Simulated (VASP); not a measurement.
# CdO in VASP: relaxing the cell with several functionals, part 2 of 2

VASP 6.6.1, plane waves, PAW. Earlier steps stand in the parts before.

### Step 3. Relaxing with PBEsol

Contents of INCAR:

```
ENCUT = 600.000000
SIGMA = 0.020000
EDIFF = 1.00e-07
EDIFFG = -5.00e-03
GGA = PS
PREC = Accurate
IBRION = 2
ISIF = 3
ISMEAR = -1
NBANDS = 16
NELM = 120
NSW = 40
LASPH = .TRUE.
LCHARG = .FALSE.
LWAVE = .FALSE.
LREAL = .FALSE.
```

Contents of KPOINTS:

```
KPOINTS created by Atomic Simulation Environment
0
Gamma
8 8 8
0 0 0
```

Contents of POSCAR:

```
Cd O
 1.0000000000000000
    -0.0000000000000000    2.3840066795099033    2.3840066795099033
     2.3840066795099033    0.0000000000000000    2.3840066795099033
     2.3840066795099033    2.3840066795099033   -0.0000000000000000
 Cd  O
   1   1
Cartesian
  0.0000000000000000  0.0000000000000000  0.0000000000000000
  2.3840066795099033  2.3840066795099033  2.3840066795099033
```

OSZICAR:

```text
N       E                     dE             d eps       ncg     rms          rms(c)
DAV:   1     0.125164982488E+03    0.12516E+03   -0.11193E+04   960   0.129E+03
DAV:   2    -0.616099887019E+01   -0.13133E+03   -0.11911E+03  1048   0.303E+02
DAV:   3    -0.100641128314E+02   -0.39031E+01   -0.38947E+01  1168   0.577E+01
DAV:   4    -0.100739191436E+02   -0.98063E-02   -0.98062E-02  1104   0.279E+00
DAV:   5    -0.100739477008E+02   -0.28557E-04   -0.28557E-04  1216   0.136E-01    0.932E+00
DAV:   6    -0.858635431126E+01    0.14876E+01   -0.44318E+00  1272   0.358E+01    0.846E+00
DAV:   7    -0.851628283211E+01    0.70071E-01   -0.58251E-01   976   0.726E+00    0.431E+00
DAV:   8    -0.849394687783E+01    0.22336E-01   -0.11522E-01   968   0.289E+00    0.609E-01
DAV:   9    -0.849063224056E+01    0.33146E-02   -0.66187E-03  1088   0.763E-01    0.150E-01
DAV:  10    -0.849055502035E+01    0.77220E-04   -0.12624E-03  1000   0.314E-01    0.544E-02
DAV:  11    -0.849058239679E+01   -0.27376E-04   -0.32219E-05  1104   0.531E-02    0.134E-02
DAV:  12    -0.849058128705E+01    0.11097E-05   -0.24529E-06  1128   0.201E-02    0.364E-03
DAV:  13    -0.849058114856E+01    0.13849E-06   -0.19025E-07  1016   0.482E-03    0.122E-03
DAV:  14    -0.849058111224E+01    0.36323E-07   -0.52140E-08   592   0.201E-03
   1 F= -.84905811E+01 E0= -.84904321E+01  d E =-.849058E+01
       N       E                     dE             d eps       ncg     rms          rms(c)
DAV:   1    -0.925838910302E+01   -0.76781E+00   -0.12782E+01  1024   0.466E+01    0.593E+00
DAV:   2    -0.856721109382E+01    0.69118E+00   -0.13984E+00  1008   0.160E+01    0.169E+00
DAV:   3    -0.850923116034E+01    0.57980E-01   -0.10795E-01  1112   0.652E+00    0.168E+00
DAV:   4    -0.850332176169E+01    0.59094E-02   -0.12272E-02  1056   0.108E+00    0.990E-01
DAV:   5    -0.850111016420E+01    0.22116E-02   -0.16931E-03   984   0.443E-01    0.538E-02
DAV:   6    -0.850113098781E+01   -0.20824E-04   -0.14114E-04  1016   0.110E-01    0.357E-02
DAV:   7    -0.850113268973E+01   -0.17019E-05   -0.39370E-06  1128   0.213E-02    0.125E-02
DAV:   8    -0.850113479347E+01   -0.21037E-05   -0.10780E-06  1048   0.101E-02    0.372E-03
DAV:   9    -0.850113475493E+01    0.38547E-07   -0.11393E-08   560   0.893E-04
   2 F= -.85011348E+01 E0= -.85009918E+01  d E =-.105536E-01
       N       E                     dE             d eps       ncg     rms          rms(c)
DAV:   1    -0.861923281806E+01   -0.11810E+00   -0.19328E+00  1000   0.188E+01    0.241E+00
DAV:   2    -0.852013690064E+01    0.99096E-01   -0.21629E-01   992   0.590E+00    0.801E-01
DAV:   3    -0.851054911292E+01    0.95878E-02   -0.17177E-02  1080   0.244E+00    0.849E-01
DAV:   4    -0.850936093682E+01    0.11882E-02   -0.19148E-03  1048   0.429E-01    0.503E-01
DAV:   5    -0.850893602629E+01    0.42491E-03   -0.22504E-04   968   0.182E-01    0.470E-02
DAV:   6    -0.850893653513E+01   -0.50883E-06   -0.37787E-05  1024   0.610E-02    0.212E-02
DAV:   7    -0.850893652622E+01    0.89042E-08   -0.22250E-06  1008   0.162E-02    0.330E-03
DAV:   8    -0.850893645678E+01    0.69442E-07   -0.15359E-07   928   0.722E-03
   3 F= -.85089365E+01 E0= -.85087913E+01  d E =-.183553E-01
```

OUTCAR, selected sections:

```text
k-points           NKPTS =     29   k-points in BZ     NKDIM =     29   number of bands    NBANDS=     16

   NELECT =      18.0000    total number of electrons

   dimension x,y,z NGX =    28 NGY =   28 NGZ =   28
   dimension x,y,z NGXF=    56 NGYF=   56 NGZF=   56

  energy-cutoff  :      600.00
  volume of cell :       26.03
      direct lattice vectors                 reciprocal lattice vectors
     0.000000000  2.352359512  2.352359512    -0.212552545  0.212552545  0.212552545
     2.352359512  0.000000000  2.352359512     0.212552545 -0.212552545  0.212552545
     2.352359512  2.352359512  0.000000000     0.212552545  0.212552545 -0.212552545

 k-points in reciprocal lattice and weights: KPOINTS created by Atomic Simulation Env
   0.00000000  0.00000000  0.00000000       0.002
   0.12500000  0.00000000  0.00000000       0.016
   0.25000000  0.00000000  0.00000000       0.016
   0.37500000  0.00000000  0.00000000       0.016
   0.50000000  0.00000000  0.00000000       0.008
   0.12500000  0.12500000  0.00000000       0.012
   0.25000000  0.12500000  0.00000000       0.047
   0.37500000  0.12500000  0.00000000       0.047
[... 21 more k-points ...]

 E-fermi :   1.8900

 k-point     1 :       0.0000    0.0000    0.0000
  band No.  band energies     occupation
      1     -15.4509      2.00000
      2      -4.8059      2.00000
      3      -4.8059      2.00000
      4      -4.8059      2.00000
      5      -4.5037      2.00000
      6      -4.5037      2.00000
      7       0.4986      2.00000
      8       0.4986      2.00000
      9       0.4986      2.00000
     10       1.3092      2.00000
     11      16.6113      0.00000
     12      18.7066      0.00000
     13      18.7066      0.00000
     14      18.7066      0.00000
     15      19.8599      0.00000
     16      19.8599      0.00000

 k-point     2 :       0.1250    0.0000    0.0000
  band No.  band energies     occupation
      1     -15.3426      2.00000
      2      -4.8749      2.00000
      3      -4.7954      2.00000
      4      -4.7954      2.00000
      5      -4.5922      2.00000
      6      -4.5922      2.00000
      7      -0.6782      2.00000
      8       0.7113      2.00000
      9       0.7113      2.00000
     10       2.7107      0.00000
     11      14.7742      0.00000
     12      17.5098      0.00000
     13      17.5098      0.00000
     14      18.0931      0.00000
     15      20.2610      0.00000
     16      20.2610      0.00000

 k-point     3 :       0.2500    0.0000    0.0000
  band No.  band energies     occupation
      1     -15.0672      2.00000
      2      -5.1508      2.00000
      3      -5.0352      2.00000
      4      -5.0352      2.00000
      5      -4.4972      2.00000
      6      -4.4972      2.00000
      7      -1.6369      2.00000
      8       1.1960      2.00000
      9       1.1960      2.00000
     10       4.3741      0.00000
     11      11.9333      0.00000
     12      15.6036      0.00000
     13      15.6036      0.00000
     14      18.3426      0.00000
     15      21.1997      0.00000
     16      21.1997      0.00000

 k-point     4 :       0.3750    0.0000    0.0000
  band No.  band energies     occupation
      1     -14.7687      2.00000
      2      -5.5872      2.00000
      3      -5.3083      2.00000
      4      -5.3083      2.00000
      5      -4.3222      2.00000
      6      -4.3222      2.00000
      7      -1.9551      2.00000
      8       1.6578      1.99998
      9       1.6578      1.99998
     10       5.6462      0.00000
     11       9.8408      0.00000
     12      14.1630      0.00000
     13      14.1630      0.00000
     14      18.9404      0.00000
     15      22.5890      0.00000
     16      22.5890      0.00000

[... the tables of k-points 5 to 29 left out ...]

  Total        0.0021803      0.0021803      0.0021803      0.0000000     -0.0000000     -0.0000000
  in kB        0.1341780      0.1341780      0.1341780      0.0000000     -0.0000000     -0.0000000
  external PRESSURE =       0.1341780 kB  Pullay stress =       0.0000000 kB

 POSITION                                       TOTAL-FORCE (eV/Angst)
 -----------------------------------------------------------------------------------
      0.00000      0.00000      0.00000        -0.000000     -0.000000     -0.000000
      2.35236      2.35236      2.35236         0.000000      0.000000      0.000000
 -----------------------------------------------------------------------------------
    total drift:                                0.000000      0.000000      0.000000

  FREE ENERGIE OF THE ION-ELECTRON SYSTEM (eV)
  ---------------------------------------------------
  free  energy   TOTEN  =        -8.5089364568 eV

  energy  without entropy=       -8.5086461399  energy(sigma->0) =       -8.50879130
```

CONTCAR

```
Cd O
   1.00000000000000
     0.0000000000000000    2.3523595115295159    2.3523595115295159
     2.3523595115295159    0.0000000000000000    2.3523595115295159
     2.3523595115295159    2.3523595115295159    0.0000000000000000
  Cd              O
     1     1
Direct
     0.0000000000000000    0.0000000000000000    0.0000000000000000
     0.5000000000000000    0.5000000000000000    0.5000000000000000

  0.00000000E+00  0.00000000E+00  0.00000000E+00
  0.00000000E+00  0.00000000E+00  0.00000000E+00
```

|  | before | after | change |
| --- | --- | --- | --- |
| a (Å) | 4.768 | 4.705 | -1.33 % |
| volume (Å³/atom) | 13.549 | 13.017 | -3.93 % |
| shortest distance (Å) | 2.384 | 2.352 | -1.33 % |
| space group | Fm-3m | Fm-3m | same |

### Step 4. Relaxing with LDA

INCAR: that of step 3 with these lines changed.

```diff
@@ -4,3 +4,3 @@
 EDIFFG = -5.00e-03
-GGA = PS
+GGA = CA
 PREC = Accurate
```

KPOINTS is that of step 3.

POSCAR is that of step 3.

Potentials: the recommended LDA PAW datasets, 18 valence electrons in the neutral cell.

OSZICAR:

```text
N       E                     dE             d eps       ncg     rms          rms(c)
DAV:   1     0.125970724413E+03    0.12597E+03   -0.11170E+04   960   0.129E+03
DAV:   2    -0.700748385189E+01   -0.13298E+03   -0.12039E+03  1040   0.304E+02
DAV:   3    -0.109719042552E+02   -0.39644E+01   -0.39556E+01  1168   0.581E+01
DAV:   4    -0.109822636117E+02   -0.10359E-01   -0.10359E-01  1096   0.289E+00
DAV:   5    -0.109822954329E+02   -0.31821E-04   -0.31821E-04  1224   0.146E-01    0.973E+00
DAV:   6    -0.940738041868E+01    0.15749E+01   -0.47995E+00  1264   0.368E+01    0.876E+00
DAV:   7    -0.931590196582E+01    0.91478E-01   -0.66577E-01   976   0.788E+00    0.438E+00
DAV:   8    -0.928568603578E+01    0.30216E-01   -0.13551E-01   960   0.300E+00    0.648E-01
DAV:   9    -0.928225019101E+01    0.34358E-02   -0.67132E-03  1128   0.784E-01    0.149E-01
DAV:  10    -0.928215142785E+01    0.98763E-04   -0.11370E-03   992   0.292E-01    0.621E-02
DAV:  11    -0.928215821430E+01   -0.67865E-05   -0.25145E-05  1184   0.538E-02    0.105E-02
DAV:  12    -0.928215749933E+01    0.71498E-06   -0.22265E-06  1088   0.188E-02    0.302E-03
DAV:  13    -0.928215749290E+01    0.64290E-08   -0.16853E-07  1000   0.402E-03
   1 F= -.92821575E+01 E0= -.92820089E+01  d E =-.928216E+01
       N       E                     dE             d eps       ncg     rms          rms(c)
DAV:   1    -0.121730427362E+02   -0.28909E+01   -0.47144E+01  1056   0.902E+01    0.118E+01
DAV:   2    -0.952248030961E+01    0.26506E+01   -0.52510E+00  1048   0.329E+01    0.296E+00
DAV:   3    -0.933840686129E+01    0.18407E+00   -0.33882E-01  1112   0.119E+01    0.271E+00
DAV:   4    -0.931924865557E+01    0.19158E-01   -0.40569E-02  1040   0.194E+00    0.161E+00
DAV:   5    -0.931101941884E+01    0.82292E-02   -0.59300E-03   992   0.830E-01    0.117E-01
DAV:   6    -0.931105180655E+01   -0.32388E-04   -0.63451E-04  1000   0.277E-01    0.808E-02
DAV:   7    -0.931105344578E+01   -0.16392E-05   -0.49823E-06  1144   0.289E-02    0.515E-02
DAV:   8    -0.931106169964E+01   -0.82539E-05   -0.62063E-06  1024   0.361E-02    0.654E-03
DAV:   9    -0.931106171406E+01   -0.14416E-07   -0.60459E-07   960   0.820E-03
   2 F= -.93110617E+01 E0= -.93109238E+01  d E =-.289042E-01
       N       E                     dE             d eps       ncg     rms          rms(c)
DAV:   1    -0.981132061083E+01   -0.50026E+00   -0.82496E+00  1016   0.402E+01    0.514E+00
DAV:   2    -0.939509516284E+01    0.41623E+00   -0.95230E-01  1000   0.126E+01    0.187E+00
DAV:   3    -0.935472672537E+01    0.40368E-01   -0.71393E-02  1104   0.509E+00    0.200E+00
DAV:   4    -0.934938565346E+01    0.53411E-02   -0.83946E-03  1080   0.894E-01    0.118E+00
DAV:   5    -0.934740314819E+01    0.19825E-02   -0.86802E-04   992   0.404E-01    0.123E-01
DAV:   6    -0.934740979902E+01   -0.66508E-05   -0.21827E-04  1016   0.149E-01    0.464E-02
DAV:   7    -0.934740849519E+01    0.13038E-05   -0.11765E-05  1040   0.364E-02    0.843E-03
DAV:   8    -0.934740833991E+01    0.15529E-06   -0.27115E-07  1064   0.984E-03    0.654E-03
DAV:   9    -0.934740833969E+01    0.21146E-09   -0.37497E-08   560   0.191E-03
   3 F= -.93474083E+01 E0= -.93472664E+01  d E =-.652508E-01
       N       E                     dE             d eps       ncg     rms          rms(c)
DAV:   1    -0.934778059319E+01   -0.37225E-03   -0.66926E-03  1008   0.112E+00    0.139E-01
DAV:   2    -0.934743197374E+01    0.34862E-03   -0.76002E-04  1000   0.368E-01    0.454E-02
DAV:   3    -0.934740049947E+01    0.31474E-04   -0.57986E-05  1128   0.150E-01    0.485E-02
DAV:   4    -0.934739674024E+01    0.37592E-05   -0.66691E-06  1088   0.249E-02    0.286E-02
DAV:   5    -0.934739527022E+01    0.14700E-05   -0.76706E-07  1000   0.101E-02    0.215E-03
DAV:   6    -0.934739527622E+01   -0.59908E-08   -0.10949E-07   576   0.340E-03
   4 F= -.93473953E+01 E0= -.93472534E+01  d E =-.652378E-01
       N       E                     dE             d eps       ncg     rms          rms(c)
DAV:   1    -0.934797133030E+01   -0.57606E-03   -0.98779E-03  1008   0.136E+00    0.169E-01
DAV:   2    -0.934745775091E+01    0.51358E-03   -0.11231E-03   992   0.447E-01    0.557E-02
DAV:   3    -0.934741140764E+01    0.46343E-04   -0.85781E-05  1104   0.181E-01    0.595E-02
DAV:   4    -0.934740584650E+01    0.55611E-05   -0.98532E-06  1064   0.302E-02    0.352E-02
DAV:   5    -0.934740373169E+01    0.21148E-05   -0.11203E-06   984   0.123E-02    0.271E-03
DAV:   6    -0.934740374713E+01   -0.15442E-07   -0.16827E-07   768   0.417E-03
   5 F= -.93474037E+01 E0= -.93472617E+01  d E =-.847092E-05
       N       E                     dE             d eps       ncg     rms          rms(c)
DAV:   1    -0.934749781640E+01   -0.94085E-04   -0.15189E-03  1008   0.534E-01    0.660E-02
DAV:   2    -0.934741882265E+01    0.78994E-04   -0.17242E-04  1000   0.176E-01    0.218E-02
DAV:   3    -0.934741165591E+01    0.71667E-05   -0.13162E-05  1112   0.713E-02    0.232E-02
DAV:   4    -0.934741079750E+01    0.85841E-06   -0.15120E-06  1072   0.118E-02    0.137E-02
DAV:   5    -0.934741045648E+01    0.34103E-06   -0.17233E-07   968   0.479E-03    0.103E-03
DAV:   6    -0.934741045731E+01   -0.83310E-09   -0.24908E-08   520   0.162E-03
   6 F= -.93474105E+01 E0= -.93472685E+01  d E =-.151811E-04
```

Parts of OUTCAR:

```text
k-points           NKPTS =     29   k-points in BZ     NKDIM =     29   number of bands    NBANDS=     16

   NELECT =      18.0000    total number of electrons

   dimension x,y,z NGX =    28 NGY =   28 NGZ =   28
   dimension x,y,z NGXF=    56 NGYF=   56 NGZF=   56

  energy-cutoff  :      600.00
  volume of cell :       25.17
      direct lattice vectors                 reciprocal lattice vectors
     0.000000000  2.325995328  2.325995328    -0.214961739  0.214961739  0.214961739
     2.325995328  0.000000000  2.325995328     0.214961739 -0.214961739  0.214961739
     2.325995328  2.325995328 -0.000000000     0.214961739  0.214961739 -0.214961739

 k-points in reciprocal lattice and weights: KPOINTS created by Atomic Simulation Env
   0.00000000  0.00000000  0.00000000       0.002
   0.12500000  0.00000000  0.00000000       0.016
   0.25000000  0.00000000  0.00000000       0.016
   0.37500000  0.00000000  0.00000000       0.016
   0.50000000  0.00000000  0.00000000       0.008
   0.12500000  0.12500000  0.00000000       0.012
   0.25000000  0.12500000  0.00000000       0.047
   0.37500000  0.12500000  0.00000000       0.047
[... 21 more k-points ...]

 E-fermi :   2.1292

 k-point     1 :       0.0000    0.0000    0.0000
  band No.  band energies     occupation
      1     -15.2765      2.00000
      2      -4.6590      2.00000
      3      -4.6590      2.00000
      4      -4.6590      2.00000
      5      -4.3356      2.00000
      6      -4.3356      2.00000
      7       0.5908      2.00000
      8       0.5908      2.00000
      9       0.5908      2.00000
     10       1.6353      2.00000
     11      16.9282      0.00000
     12      19.1695      0.00000
     13      19.1695      0.00000
     14      19.1695      0.00000
     15      20.3953      0.00000
     16      20.3953      0.00000

 k-point     2 :       0.1250    0.0000    0.0000
  band No.  band energies     occupation
      1     -15.1553      2.00000
      2      -4.7388      2.00000
      3      -4.6512      2.00000
      4      -4.6512      2.00000
      5      -4.4344      2.00000
      6      -4.4344      2.00000
      7      -0.5544      2.00000
      8       0.8298      2.00000
      9       0.8298      2.00000
     10       3.0052      0.00000
     11      15.1360      0.00000
     12      17.9512      0.00000
     13      17.9512      0.00000
     14      18.5203      0.00000
     15      20.7718      0.00000
     16      20.7718      0.00000

 k-point     3 :       0.2500    0.0000    0.0000
  band No.  band energies     occupation
      1     -14.8457      2.00000
      2      -5.0574      2.00000
      3      -4.9269      2.00000
      4      -4.9269      2.00000
      5      -4.3242      2.00000
      6      -4.3242      2.00000
      7      -1.5255      2.00000
      8       1.3690      2.00000
      9       1.3690      2.00000
     10       4.6896      0.00000
     11      12.2754      0.00000
     12      15.9791      0.00000
     13      15.9791      0.00000
     14      18.8249      0.00000
     15      21.7112      0.00000
     16      21.7112      0.00000

 k-point     4 :       0.3750    0.0000    0.0000
  band No.  band energies     occupation
      1     -14.5065      2.00000
      2      -5.5578      2.00000
      3      -5.2285      2.00000
      4      -5.2285      2.00000
      5      -4.1312      2.00000
      6      -4.1312      2.00000
      7      -1.8276      2.00000
      8       1.8786      1.99999
      9       1.8786      1.99999
     10       5.9399      0.00000
     11      10.1923      0.00000
     12      14.4807      0.00000
     13      14.4807      0.00000
     14      19.4911      0.00000
     15      23.1292      0.00000
     16      23.1292      0.00000

[... the tables of k-points 5 to 29 left out ...]

  Total       -0.0010033     -0.0010033     -0.0010033      0.0000000      0.0000000     -0.0000000
  in kB       -0.0638656     -0.0638656     -0.0638656      0.0000000      0.0000000     -0.0000000
  external PRESSURE =      -0.0638656 kB  Pullay stress =       0.0000000 kB

 POSITION                                       TOTAL-FORCE (eV/Angst)
 -----------------------------------------------------------------------------------
      2.32600      0.00000      2.32600        -0.000000      0.000000      0.000000
      2.32600      2.32600      2.32600         0.000000     -0.000000     -0.000000
 -----------------------------------------------------------------------------------
    total drift:                                0.000000      0.000000      0.000000

  FREE ENERGIE OF THE ION-ELECTRON SYSTEM (eV)
  ---------------------------------------------------
  free  energy   TOTEN  =        -9.3474104573 eV

  energy  without entropy=       -9.3471265783  energy(sigma->0) =       -9.34726852
```

CONTCAR

```
Cd O
   1.00000000000000
     0.0000000000000000    2.3259953281273384    2.3259953281273380
     2.3259953281273380    0.0000000000000000    2.3259953281273380
     2.3259953281273380    2.3259953281273384   -0.0000000000000000
  Cd              O
     1     1
Direct
     0.0000000000000000    1.0000000000000000    0.0000000000000000
     0.5000000000000000    0.5000000000000000    0.5000000000000000

  0.00000000E+00  0.00000000E+00  0.00000000E+00
  0.00000000E+00  0.00000000E+00  0.00000000E+00
```

```
                       before   after   change
                a (Å)   4.768   4.652  -2.43 %
     volume (Å³/atom)  13.549  12.584  -7.12 %
shortest distance (Å)   2.384   2.326  -2.43 %
          space group   Fm-3m   Fm-3m     same
```

### Step 5. What came out

The summary covers parts 1 to 2.

```
 level  a (Å)  volume (Å³/atom)  space group
r2SCAN  4.722            13.160        Fm-3m
PBEsol  4.705            13.017        Fm-3m
   LDA  4.652            12.584        Fm-3m
```

The r2SCAN run changed the volume by -2.9 % from its own start of 13.55 Å³/atom. The volume spreads over 4.6 %, from LDA to r2SCAN.
